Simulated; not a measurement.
input.yaml

```yaml
crystal:
  lattice:
    - [2.8142985535, 0.0, 0.0]
    - [0.0, 2.8142985535, 0.0]
    - [0.0, 0.0, 2.8135921896]
  atoms:
    - { symbol: Cr, position: [0.0, 0.0, 0.0], spin: 1.5 }
    - { symbol: Cr, position: [0.5, 0.5, 0.5], spin: -1.5 }
hamiltonian:
  xc: pbesol
  pseudopotentials:
    kind: paw
    paw:
      Cr: "pseudopotentials/Cr.paw"
basis:
  ecutwfc: 420
  fft_grid_basis: typed
kpoints:
  mp_grid: { grid: [18, 18, 18], shift: [0, 0, 0] }
magnetization:
  spin_polarized: true
scf:
  occupations: { method: fermi_dirac, width: 0.05 }
output:
  write_density: true
  write_potential: true
  elf: true
  volumetric_format: npy
```

Terminal output

```
Warning: the record states the generating functional pbe (its physics header spells it `PBE`), which answers neither for hamiltonian.xc's functional nor for the pbesol family's — results may be inconsistent (PPs are generated against a specific XC)
Engine: dft, aarch64-unknown-linux-gnu
Pseudopotentials: kind: paw
Pseudopotential: Cr, paw, valence charge 14, recommended cutoff 420 eV (normal) 
Functional definition: PBEsol
  exchange = pbesol_x
  correlation = pbesol_c
Crystal: 2 atoms, lattice volume = 22.284 Å³
Basis set: ecut = 420 eV, 461 PW (Γ)
Bands: 20, of which v1, the nominal top of the filled ones, is band 14 counted from 1 (13 counted from 0)
Symmetry: 16 space group operations
Space group: P4/mmm (ITA 123), of the structure as read, at distance tolerance 2.8e-5 Å
Magnetic group: BNS 123.350 (UNI 1010), of the structure as read, at distance tolerance 2.8e-5 Å
k-points: 550 of 5832
Non-local potential: Cr, projectors of the file, l = 0: 3, l = 1: 2, l = 2: 3, l = 3: 1
PAW form: soft (Blöchl's): semilocal exchange-correlation on the pseudo side does not see the compensation charge
PAW frozen core: Cr, regenerated for the run's functional, and the local potential with it (the file was generated under x = pbe(κ = 0.804, μ = 0.2195149727645171), c = pbe(β = 0.06672455060314922))
PAW one-centre angular grid: Cr, 590 points (default); XC on 64 Gauss nodes
Initial density: superposition of atomic densities (chi_scale 0.1, normalization cell)
Starting moments: Σ|m| = 3 μB on 2 of 2 sites
Starting magnetic order: antiferromagnet; a translation exchanges its spin sublattices: spin-degenerate at every k-point
Initial wavefunctions: pseudopotential atomic-orbital guess
Functional: x = pbesol(κ = 0.804, μ = 0.12345679012345678), c = pbesol(β = 0.046)
SCF iter   1: F=—  HF=-6704.663526 eV  |F-HF|=—  |Δ(HF+E_count)|=         —  Δρ=1.66e-1 (↑1.66e-1 ↓1.66e-1)  dr2=1.17e1  dr2_m=2.28e0  M=0.000 μB ∫|m|=0.351 μB  β_m=0.30  ethr=3.10e-3  ⟨swp⟩=3.6  Hψ=38607  notcnv=0
Mixer restart at iter 1: flushing history
SCF iter   2: F=—  HF=-6700.123225 eV  |F-HF|=—  |Δ(HF+E_count)|=    4.54e0  Δρ=9.61e-2 (↑9.61e-2 ↓9.61e-2)  dr2=3.74e0  dr2_m=8.67e-1  M=0.000 μB ∫|m|=0.520 μB  β_m=0.48  ethr=3.10e-3  ⟨swp⟩=2.1  Hψ=24993  notcnv=0  defer=411
SCF iter   3: F=—  HF=-6698.340941 eV  |F-HF|=—  |Δ(HF+E_count)|=    1.78e0  Δρ=1.29e-2 (↑1.29e-2 ↓1.29e-2)  dr2=4.20e-2  dr2_m=2.90e-3  M=0.000 μB ∫|m|=0.821 μB  β_m=0.63  ethr=3.10e-3  ⟨swp⟩=2.4  Hψ=22299  notcnv=0  defer=410
SCF iter   4: F=—  HF=-6698.379827 eV  |F-HF|=—  |Δ(HF+E_count)|=   3.89e-2  Δρ=3.11e-3 (↑3.11e-3 ↓3.11e-3)  dr2=3.56e-3  dr2_m=3.86e-4  M=0.000 μB ∫|m|=0.832 μB  β_m=0.69  ethr=1.50e-4  ⟨swp⟩=2.5  Hψ=25239  notcnv=0  defer=125
SCF iter   5: F=—  HF=-6698.391046 eV  |F-HF|=—  |Δ(HF+E_count)|=   1.12e-2  Δρ=2.09e-3 (↑2.09e-3 ↓2.09e-3)  dr2=7.47e-4  dr2_m=6.40e-4  M=0.000 μB ∫|m|=0.806 μB  β_m=0.85  ethr=1.27e-5  ⟨swp⟩=2.0  Hψ=17222  notcnv=0  defer=125
...
SCF iter  34: F=-6698.392979 eV  HF=-6698.392979 eV  |F-HF|=3.30e-8  |Δ(HF+E_count)|=   5.43e-7  Δρ=7.09e-6 (↑7.09e-6 ↓6.63e-6)  dr2=3.57e-8  dr2_m=4.67e-11  M=-0.000 μB ∫|m|=0.001 μB  β_m=0.74  ethr=2.32e-10  ⟨swp⟩=1.0  Hψ=71224  notcnv=0
SCF iter  35: F=-6698.392979 eV  HF=-6698.392979 eV  |F-HF|=4.54e-10  |Δ(HF+E_count)|=   6.77e-9  Δρ=1.02e-6 (↑1.02e-6 ↓8.99e-7)  dr2=5.42e-10  dr2_m=1.18e-11  M=-0.000 μB ∫|m|=0.001 μB  ethr=1.27e-10  ⟨swp⟩=1.0  Hψ=54267  notcnv=0
SCF 2 converged in 35 iterations: F = -6698.392979 eV  dr2 = 5.42e-10
the translation (0.5, 0.5, 0.5) carries every atom to within crystal.symmetry.tolerance of an atom of its element with the starting moment reversed, but both spin channels are solved: the run starts from a saved state that isn't shown to keep it, or this solve from the single point that its walk made first
iter 1 solved again at ethr=8.42e-12 eV; its pass at ethr=3.57e-6 eV (dr2=2.36e-9 eV) is discarded
SCF iter   1: F=—  HF=-6698.392979 eV  |F-HF|=—  |Δ(HF+E_count)|=         —  Δρ=3.58e-7 (↑3.58e-7 ↓3.58e-7)  dr2=2.27e-12  dr2_m=2.48e-11  M=0.000 μB ∫|m|=0.001 μB  ethr=8.42e-12  ⟨swp⟩=1.0  Hψ=184112  notcnv=0
SCF iter   2: F=—  HF=-6698.358888 eV  |F-HF|=—  |Δ(HF+E_count)|=   3.41e-2  Δρ=2.01e-2 (↑2.01e-2 ↓2.01e-2)  dr2=5.34e-2  dr2_m=6.54e-2  M=0.000 μB ∫|m|=2.339 μB  ethr=3.57e-6  ⟨swp⟩=1.0  Hψ=103850  notcnv=0
SCF iter   3: F=—  HF=-6698.390438 eV  |F-HF|=—  |Δ(HF+E_count)|=   3.15e-2  Δρ=1.61e-3 (↑1.61e-3 ↓1.61e-3)  dr2=1.79e-4  dr2_m=4.57e-4  M=-0.000 μB ∫|m|=1.285 μB  ethr=4.02e-6  ⟨swp⟩=1.0  Hψ=71544  notcnv=0
SCF iter   4: F=—  HF=-6698.392804 eV  |F-HF|=—  |Δ(HF+E_count)|=   2.37e-3  Δρ=1.27e-4 (↑1.26e-4 ↓1.27e-4)  dr2=5.61e-7  dr2_m=3.09e-6  M=0.000 μB ∫|m|=0.580 μB  ethr=3.57e-6  ⟨swp⟩=1.0  Hψ=53656  notcnv=0
an SCF towards Hund's moment on open shells that bore less, with the run's symmetry operations kept and the antiferromagnet's anti-translation given up, reached no lower state that the run goes on to. This is no proof of a minimum
at 2 of the mixer's solves, the last at iteration 14, it left a direction of its history that read negative out of its fit and stepped the other way along it
SCF converged after 19 iterations
Magnetization: 0.0000 μB (14.0000 up, 14.0000 down)
Absolute magnetization: 0.0015 μB (∫|ρ↑−ρ↓|)
Spin contamination: 0.0000 ħ² per cell (⟨S²⟩ above its minimum at these occupations)
Per-site moments (μB) at R_I (Å): [(-0.0006828466411396522, 1.0052831862695164), (0.0006828466411396522, 1.0052831862695164)]
Free energy (F): -6698.392979 eV
Harris-Foulkes:  -6698.392979 eV  (|F-HF|=4.55e-12)
Internal energy: -6698.381618 eV  (E = F + TS)
E sigma→0 (E₀):  -6698.387299 eV
Entropy (-TS):   -0.011362 eV (-5.681 meV/atom)
Fermi energy:    20.141858 eV
--- Per-component energies (eV) ---
  E_band       = -268.422854
  E_kinetic    = 688.987630
  E_local      = -2286.999229  (includes V_loc(G=0)·N_el)
  E_nonlocal   = 160.208151
  E_hartree    = 1002.520901
  E_xc         = -279.322101
  E_vxc        = -357.965616  (∫ρ·V_xc dr)
  E_paw        = -2334.172556  (= ΣΔE_a)
  E_vpaw       = -477.696237  (= ΣTr[D̂ρ^β])
  E_aug_tail   = 0.000735  (compensation charges beyond the density's cutoff)
  E_ewald      = -3649.925148
  E_core_change = 0.319999  (= ΣΔE_core)
  E_smearing   = -0.011362  (= −TS)
  E_closure    = 0.000000  (closes the sum)
  Σ components = -6698.392979   (vs F -6698.392979, Δ=0.00e0)
--- Band table (eV; the first three rows and the last of 1100) ---
  k-point 0 ↑: bands = ["-51.5413", "-51.1306", "-23.0725", "-23.0725", "-23.0718", "-22.3589", "-22.3589", "-22.3588", "12.0815", "15.5277", "15.5285", "19.1664", "19.1686", "19.1686", "21.3028", "21.3051", "22.7427", "22.7427", "22.7432", "30.9843"]
  k-point 1 ↑: bands = ["-51.5376", "-51.1331", "-23.0724", "-23.0667", "-23.0667", "-22.3704", "-22.3640", "-22.3640", "12.1521", "15.5646", "15.5713", "19.1650", "19.1650", "19.1908", "21.2534", "21.3226", "22.6452", "22.6452", "22.7128", "30.6495"]
  k-point 2 ↑: bands = ["-51.5269", "-51.1408", "-23.0735", "-23.0498", "-23.0498", "-22.4044", "-22.3791", "-22.3791", "12.3608", "15.6746", "15.6940", "19.1564", "19.1564", "19.2635", "21.1005", "21.3808", "22.3774", "22.3774", "22.6230", "29.7749"]
  k-point 549 ↓: bands = ["-51.2781", "-51.2774", "-22.8789", "-22.8787", "-22.8787", "-22.8781", "-22.8780", "-22.8780", "17.6888", "17.6888", "17.6893", "17.6893", "17.6900", "17.6905", "21.7397", "21.7403", "21.7410", "21.7416", "30.7285", "30.7287"]
```

Run time: the run behind this (2 atoms in its input) needed 3.4 min (wall time) on 2 threads (processor not recorded). The program was a development build.
